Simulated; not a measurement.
# Settings compared: GdPd

The command:

```bash
dft run input.yaml --threads 1 --pin off --max-ram 2560MiB --backend cpu --events-out ev --progress --plain --runs-dir out
```

Input:

```yaml
crystal:
  lattice:
    - [3.444479, -0.001979, 0.058874]
    - [-0.001979, 3.515349, 0.084771]
    - [0.058874, 0.084771, 3.537514]
  atoms:
    - { symbol: Gd, position: [0.867387, 0.996562, 0.028977], spin: 7.1 }
    - { symbol: Pd, position: [0.389523, 0.459486, 0.511819] }
kpoints:
  mp_grid: { grid: [5, 5, 5], shift: [0.0, 0.0, 0.0] }
magnetization:
  spin_polarized: true
scf:
  occupations: { method: fermi_dirac }
hamiltonian:
  pseudopotentials: { kind: paw }
  xc: r2scan
basis:
  ecutwfc: 500
output:
  forces: true
  stress: true
  eigenvalues: true
  write_density: true
  write_potential: true
  elf: true
  volumetric_format: npy
```

Origin of the cell: a cell with some sites substituted, so it need not be a known compound.

The smearing width isn't typed, so it takes its default of 0.1 eV.

Output of this run (shortened):

```
Pseudopotentials: kind: paw
Pseudopotential: Gd, paw, valence charge 18, recommended cutoff 500 eV (meta_gga), Gd.paw
Pseudopotential: Pd, paw, valence charge 18, recommended cutoff 500 eV (meta_gga), Pd.paw
Functional definition: r2SCAN
  exchange = r2scan_x(k0 = k0, k1 = k1, a1 = a1)
  correlation = r2scan_c
Crystal: 2 atoms, lattice volume = 42.797 Å³
Basis set: ecut = 500 eV, 1083 PW (Γ), exchange–correlation on 108×108×108 points (64 copies of the dense FFT grid, shifted against one another)
Bands: 26, of which v1, the nominal top of the filled ones, is band 18 counted from 1 (17 counted from 0)
Symmetry: 1 space group operations
Space group: P1 (ITA 1), of the structure as read, at distance tolerance 3.5e-5 Å
[… 9 lines left out …]
Initial density: superposition of atomic densities (chi_scale 0.1, normalization cell, long waves kept (reshape's long-wave potential 0.00 eV rms))
Starting moments: Σ|m| = 7.1 μB on 1 of 2 sites
Functional: x = r2scan, c = r2scan; τ floored in thin density (d = 2e-4 eV/Å³)
SCF iter   1: F=—  HF=-16347.123342 eV  Δρ=2.36e-1  dr2=1.53e2  dr2_τ=1.34e0  dr2_m=9.73e-2  M=6.904 μB ∫|m|=7.519 μB
SCF iter   2: F=—  HF=-16331.811268 eV  Δρ=2.85e-2  dr2=3.48e-1  dr2_τ=9.62e-1  dr2_m=8.52e-2  M=7.048 μB ∫|m|=7.127 μB  κ⁻¹=1.0e0(r=1)
SCF iter   3: F=—  HF=-16332.785514 eV  Δρ=1.73e-2  dr2=1.86e-1  dr2_τ=3.25e-3  dr2_m=1.15e-2  M=7.123 μB ∫|m|=7.149 μB  κ⁻¹=1.1e-3(r=2)
SCF iter   4: F=—  HF=-16333.036358 eV  Δρ=1.08e-2  dr2=6.97e-2  dr2_τ=1.14e-3  dr2_m=1.60e-3  M=7.203 μB ∫|m|=7.218 μB  κ⁻¹=2.3e-4(r=3)
SCF iter   5: F=—  HF=-16333.291165 eV  Δρ=7.48e-3  dr2=5.64e-2  dr2_τ=3.53e-4  dr2_m=7.74e-4  M=7.329 μB ∫|m|=7.342 μB  κ⁻¹=2.2e-5(r=4)
[… 8 lines left out …]
SCF iter  14: F=—  HF=-16333.500373 eV  Δρ=7.38e-5  dr2=2.29e-6  dr2_τ=1.77e-8  dr2_m=7.38e-7  M=7.551 μB ∫|m|=7.580 μB  κ⁻¹=1.1e-6(r=8)
SCF iter  15: F=—  HF=-16333.500376 eV  Δρ=4.11e-5  dr2=4.72e-7  dr2_τ=6.53e-9  dr2_m=2.06e-7  M=7.550 μB ∫|m|=7.579 μB  κ⁻¹=9.0e-7(r=8)
SCF iter  16: F=—  HF=-16333.500377 eV  Δρ=6.44e-6  dr2=4.11e-8  dr2_τ=8.05e-10  dr2_m=5.87e-10  M=7.550 μB ∫|m|=7.579 μB  κ⁻¹=5.7e-7(r=8)
SCF iter  17: F=—  HF=-16333.500377 eV  Δρ=3.26e-6  dr2=8.76e-9  dr2_τ=2.10e-10  dr2_m=2.10e-10  M=7.550 μB ∫|m|=7.579 μB  κ⁻¹=5.3e-7(r=8)
SCF iter  18: F=-16333.500377 eV  HF=-16333.500377 eV  Δρ=1.52e-6  dr2=2.77e-9  dr2_τ=8.02e-11  dr2_m=4.80e-11  M=7.550 μB ∫|m|=7.579 μB
SCF 1 converged in 18 iterations: F = -16333.500377 eV  dr2 = 2.77e-9
this state was not tested for a lower state beside it, because the mixer in use, unlike msr1, does not test its closes by its own steps (another_mixer; see scf.mixing.algorithm and scf.lower_state_search)
SCF converged after 18 iterations
Magnetization: 7.5499 μB (21.7749 up, 14.2251 down)
Absolute magnetization: 7.5847 μB (∫|ρ↑−ρ↓|, with the PAW one-centre terms)
Spin contamination: 0.0227 ħ² per cell (⟨S²⟩ above its minimum at these occupations)
Per-site moments (μB) at R_I (Å): [(7.144122, 1.192782), (0.053417, 1.192782)]
Free energy (F): -16333.500377 eV
Harris-Foulkes:  -16333.500377 eV  (|F-HF|=3.74e-9)
Internal energy: -16333.452124 eV  (E = F + TS)
E sigma→0 (E₀):  -16333.476250 eV
Entropy (-TS):   -0.048253 eV (-24.127 meV/atom)
Fermi energy:    16.909705 eV
--- Per-component energies (eV) ---
  E_band       = -185.072249
  E_kinetic    = 922.856816
  E_local      = -3885.992295  (includes V_loc(G=0)·N_el)
  E_nonlocal   = 500.561237
  E_hartree    = 1603.711316
  E_xc         = -387.879594
  E_vxc        = -519.262089  (∫ρ·V_xc dr)
  E_paw        = -10240.277840  (= ΣΔE_a)
  E_vpaw       = -443.826626  (= ΣTr[D̂ρ^β])
  E_aug_tail   = 0.000109  (compensation charges beyond the density's cutoff)
  E_vtau       = 33.168728  (kinetic-family band-sum trace: ∫τ·v_τ [+ j·A + Jᵃ·Aᵃ] dr)
  E_ewald      = -4846.319111
  E_core_change = -0.112761  (= ΣΔE_core)
  E_smearing   = -0.048253  (= −TS)
  Σ components = -16333.500377   (vs F -16333.500377, Δ=0.00e0)
--- Forces (eV/Å), atoms counted from 1 ---
  atom   1  Gd     0.239643    -0.358656    -0.149092
  atom   2  Pd    -0.239637     0.358641     0.149078
  max |Σ_I F_I| component: 1.47e-5 eV/Å
--- Stress (GPa, compression-positive) ---
        3.355291      -0.076134      -1.028888
       -0.076135       3.049328      -1.058255
       -1.028889      -1.058255       3.112263
  P = ⅓ Tr σ = 3.1723 GPa (31.723 kbar)
```

The same input was run again with these changes:

1. `hamiltonian.xc` r2scan → rpbe; `scf.convergence.dr2_threshold` default → 0.0001; `kpoints.mp_grid.shift` [0.0, 0.0, 0.0] → [0.5, 0.5, 0.5]
2. `basis.ecutrho_ratio` default → 6; `scf.lower_state_search` default → light
3. `hamiltonian.hubbard` default → { sites: [{ species: Gd, l: f, u_eff: 6.0 }], double_counting: amf }; `scf.mixing.algorithm` default → anderson; `scf.mixing.beta` default → 0.3; `scf.mixing.preconditioner` default → kerker
4. `kpoints.mp_grid.grid` [5, 5, 5] → [0, 5, 5]; `scf.max_iter` default → 60

| run | end | SCF iterations | P (GPa) | max force component (eV/Å) | moment (μB) | ΔE(σ→0) (meV/atom) |
| --- | --- | --- | --- | --- | --- | --- |
| base | converged | 18 | 3.17 | 0.359 | 7.55 | 0 |
| 1 | converged | 11 | 7.84 | 0.387 | 7.04 | – |
| 2 | converged | 18 | 3.17 | 0.359 | 7.55 | 0.00 |
| 3 | converged | 21 | 3.17 | 0.359 | 7.55 | – |
| 4 | input refused | 0 | – | – | – | – |

Energies are compared only where functional, datasets, charge and starting cell are the same.

Not properties of the system: run 1 (too coarse or loose: `scf.convergence.dr2_threshold` = 0.0001).

Caveats of the base run: f shells without a U or exact exchange are poorly placed; no spin-orbit coupling, though heavy elements are present; one start, so the magnetic state may not be the lowest; the k mesh is coarse if the cell is a metal.

Run 1: forces of this functional can be a tenth off on datasets made under PBE; the SCF threshold is loose for forces.

The base run ran for 32 s on 1 thread of AMD EPYC 9R45 96-Core Processor (Zen 5) (shared host), peak memory 0.62 GiB, from the program's own first density.
